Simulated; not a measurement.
**YbTl3 single point**

The input, for the program (plane waves, PAW):

```yaml
crystal:
  lattice:
    - [4.69369, 0.0, 0.0]
    - [0.0, 4.69369, 0.0]
    - [0.0, 0.0, 4.69369]
  atoms:
    - { symbol: Tl, position: [0.0, 0.5, 0.5] }
    - { symbol: Tl, position: [0.5, 0.0, 0.5] }
    - { symbol: Tl, position: [0.5, 0.5, 0.0] }
    - { symbol: Yb, position: [0.0, 0.0, 0.0] }
kpoints:
  mp_grid: { grid: [5, 5, 5], shift: [0, 0, 0] }
  band_path:
    path:
      - [0.0, 0.0, 0.0]
      - [0.0, 0.5, 0.0]
      - [0.5, 0.5, 0.0]
      - [0.0, 0.0, 0.0]
      - [0.5, 0.5, 0.5]
      - [0.0, 0.5, 0.0]
      - [0.5, 0.5, 0.5]
      - [0.5, 0.5, 0.0]
    npoints: 20
magnetization:
  spin_polarized: false
scf:
  occupations: { method: gaussian, width: 0.0951 }
  lower_state_search: "off"
  max_iter: 200
hamiltonian:
  pseudopotentials: { kind: paw }
  xc: pbe
basis:
  ecutwfc: 420
  fft_grid_basis: typed
output:
  forces: true
  stress: true
  eigenvalues: true
  bader: true
  populations: true
  elf: true
  write_potential: true
  volumetric_format: npy
  dos:
    e_range: [-12, 8]
    de: 0.05
    projected: { site_lists: { Tl: [Tl], Yb: [Yb] } }
checkpoint:
  read: saved_state
```

Run as

```sh
dft run input.yaml --threads 1 --pin off --max-ram 2560MiB --backend cpu --events-out ev --progress --plain --runs-dir out
```

The run starts from an earlier solution of this cell. 

Parts of the output:

```
Yb: projections on atomic orbitals take those of the free atom [Kr 4d10] 4f14 5s2 5p6 5d0 6s2, of charge +0.00 (hamiltonian.pseudopotentials.projection_atoms); the dataset's partial waves leave at most 1.5e-4 of an orbital's norm unspanned inside its sphere
Pseudopotentials: kind: paw
Pseudopotential: Tl, paw, valence charge 13, recommended cutoff 420 eV (normal), Tl.paw
Pseudopotential: Yb, paw, valence charge 24, recommended cutoff 420 eV (normal), Yb.paw
Functional definition: PBE
  exchange = pbe_x(kappa = kappa, mu = beta*pi^2/3)
  correlation = pbe_c(beta = beta)
Crystal: 4 atoms, lattice volume = 103.405 Å³
Basis set: ecut = 420 eV, 2007 PW (Γ), exchange–correlation on 64×64×64 points (8 copies of the dense FFT grid, shifted against one another)
Bands: 38, of which v1, the nominal top of the filled ones, is band 32 counted from 1 (31 counted from 0)
Symmetry: 48 space group operations
Space group: Pm-3m (ITA 221), of the structure as read, at distance tolerance 4.7e-5 Å
k-points: 10 of 125
Initial density: read from a saved state, or passed on in memory by an earlier SCF of this step, an earlier step, the calling program or the single point that the run made first
Functional: x = pbe(κ = 0.804, μ = 0.2195), c = pbe(β = 0.0667)
Free energy (F): -48128.2295 eV
Harris-Foulkes:  -48128.2295 eV  (|F-HF|=5.82e-10)
Internal energy: -48128.2172 eV  (E = F + TS)
E sigma→0 (E₀):  -48128.2233 eV
Entropy (-TS):   -0.0123 eV (-3.081 meV/atom)
Fermi energy:    12.7441 eV
--- Per-component energies (eV) ---
  E_band       = 161.1548
  E_kinetic    = 1363.3535
  E_local      = -8620.3211  (includes V_loc(G=0)·N_el)
  E_nonlocal   = 1498.2273
  E_hartree    = 3628.8933
  E_xc         = -857.7179
  E_vxc        = -633.4767  (∫ρ·V_xc dr)
  E_paw        = -37848.3941  (= ΣΔE_a)
  E_vpaw       = -704.4155  (= ΣTr[D̂ρ^β])
  E_aug_tail   = 0.0001  (compensation charges beyond the density's cutoff)
  E_ewald      = -7292.2582
  E_smearing   = -0.0123  (= −TS)
--- Forces (eV/Å), atoms counted from 1 ---
  atom   1  Tl     0.0000     0.0000     0.0000
  atom   2  Tl     0.0000     0.0000     0.0000
  atom   3  Tl     0.0000     0.0000     0.0000
  atom   4  Yb     0.0000     0.0000     0.0000
--- Stress (GPa, compression-positive) ---
        4.3683       0.0000       0.0000
        0.0000       4.3683       0.0000
        0.0000       0.0000       4.3683
  P = ⅓ Tr σ = 4.3683 GPa (43.683 kbar)
--- Löwdin populations: 4 sites ---
  site symbol       q [e]
     0     Tl     12.9718
     1     Tl     12.9718
     2     Tl     12.9718
     3     Yb     24.0172
  spilling = 0.0011 (of n_electrons = 63.0000)
```

Origin: a known structure type with other elements, at an estimated volume, so it need not be a known compound. Caveats: no spin polarisation, so a magnetic state may lie lower; f levels without a U or exact exchange are poorly placed.

Cost: 24 s on 1 thread of Intel(R) Xeon(R) Platinum 8488C (Sapphire Rapids), on a shared host, peak memory 0.58 GiB (start from a saved density).
